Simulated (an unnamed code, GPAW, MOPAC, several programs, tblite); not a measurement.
# Many methods on one cell: BaClBr (Janus 2H monolayer)

BaClBr as a Janus 2H monolayer, relaxed with r2SCAN in the unnamed code, was computed with several methods. The sheet's in-plane cell has a = 4.570 Å, b = 4.570 Å (γ = 120.0°), and its outermost atoms lie 3.53 Å apart along the normal. Ba is surrounded by 3 Cl at 3.11 Å and 3 Br at 3.24 Å; Cl is surrounded by 3 Ba at 3.11 Å; Br is surrounded by 3 Ba at 3.24 Å. Spin-unpolarised throughout. Whether this structure exists isn't addressed.

```yaml
crystal:
  lattice:
    - [4.57030, 0.00000, 0.00000]
    - [-2.28515, 3.95799, 0.00000]
    - [0.00000, 0.00000, 31.93249]
  atoms:
    - { symbol: Ba, position: [0.33333, 0.66667, 0.28438] }
    - { symbol: Cl, position: [0.66667, 0.33333, 0.33577] }
    - { symbol: Br, position: [0.66667, 0.33333, 0.22538] }
```
Periodic in the plane only; c spans the vacuum.

Gaps and times are for a single point on this cell. Times are rough, from shared hosts (Arm Neoverse V1), and each method has its own mesh and cell size. PM6 (MOPAC): levels, charges or heat of formation failed a check of plausibility, so no values are given. PM6 (MOPAC), PM7 (MOPAC), GFN1-xTB (tblite), GFN2-xTB (tblite) treat a cluster of cells at its zone centre, which samples few k points: where these miss a band edge, the gap comes out too large for that reason alone. Gaps from k meshes are read at a limited set of points (mesh, symmetry points, PBE's band edges), so each method's own least gap may be somewhat smaller. xTB and the PM methods were fitted mostly to molecules, and can miss a solid's gap by electronvolts. Minimal bases can be far off for gaps. d marks a direct gap, i an indirect one (no mark: not told apart), a dash a value that wasn't computed or didn't pass its checks.

```csv
method,kind,gap (eV),atoms computed,processor time
PM7 (MOPAC),semi-empirical,6.96,27,
GFN2-xTB (tblite),tight binding,3.30,27,
GFN1-xTB (tblite),tight binding,3.17,27,
PM6 (MOPAC),semi-empirical,–,27,
light PBE (260 eV and a coarse mesh),light plane-wave,4.47 i,3,3.9 s
PBE,semilocal,4.47 i,3,14 s
PBE/single zeta (GPAW),small basis,4.16 i,3,17 s
r2SCAN,semilocal,4.84 i,3,36 s
```

Against r2SCAN (4.84 eV) and with closed or daggered gaps left aside, the nearest gap at the points sampled is that of light PBE (260 eV and a coarse mesh) (-0.37 eV) and the farthest that of PM7 (MOPAC) (+2.12 eV). r2SCAN is only a yardstick of convenience: semilocal gaps usually lie below measured ones, which GLLB-SC and hybrids aim to mend.

Runs without a result: GLLB-SC (GPAW) (single point, out of time).

Spin-orbit coupling is left out.
